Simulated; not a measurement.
Relaxed free-standing sheet of Ta2NF2 (a trial structure of the M2XT2 fcc type):

```
Ta N F
1.0
     3.28039    0.00000    0.00000
    -1.64019    2.84090    0.00000
     0.00000    0.00000   34.00000
Ta N F
2 1 2
Direct
  0.33333 0.66667 0.52926
  0.66667 0.33333 0.47074
  0.00000 0.00000 0.50000
  0.66667 0.33333 0.56859
  0.33333 0.66667 0.43141
```

Level of theory: DFT PBE+D3(BJ), scalar-relativistic, plane waves, PAW. Cutoff 420 eV; k points 12×12×1 on the computed 5-atom cell (Γ-centred); Gaussian smearing, width 0.10 eV; no spin polarisation. The sheet is isolated along c (Coulomb cut-off).

- Band gap on the sampled k points: none (metal)
- Work function: 3.58 eV
- Bader charges (e): Ta1 1.65, Ta2 1.65, N3 -1.73, F4 -0.79, F5 -0.79

Path Γ–M–K–Γ, 16 steps a segment, one row in 4; levels in eV from the Fermi level, bands counted among those of the PAW valence electrons:

```
k (1/Å) point band 22  band 23  band 24  band 25  band 26  band 27
  0.000      Γ    -2.43    -0.68    -0.11     1.07     1.59     1.59
  0.277           -2.13    -0.39     0.51     0.81     0.98     1.58
  0.553           -1.32    -0.51     0.71     1.32     1.79     1.88
  0.829           -0.31    -0.28     1.25     1.55     2.17     2.80
  1.106      M     0.27     0.34     1.01     1.72     2.25     2.85
  1.266           -0.14     0.12     1.46     1.80     2.13     2.84
  1.425           -0.71    -0.41     1.97     2.02     2.04     2.85
  1.585           -1.20    -1.04     1.94     2.18     2.23     3.12
  1.744      K    -1.66    -1.57     2.04     2.04     2.31     3.24
  2.063           -2.01     0.14     1.72     1.79     2.32     2.64
  2.383           -1.98     0.24     0.83     1.31     1.73     2.30
  2.702           -2.12    -0.30     0.57     0.82     1.00     1.59
  3.021      Γ    -2.43    -0.68    -0.11     1.07     1.59     1.59
```

Spin-orbit coupling is left out, which matters for the bands of heavy elements. Spin polarisation was left out, and a magnetic state may lie lower.

Run time: the PBE+D3(BJ) single point behind this (5 atoms in its input) took 2.6 min (wall time) on one thread (processor not recorded). The program was a development build.
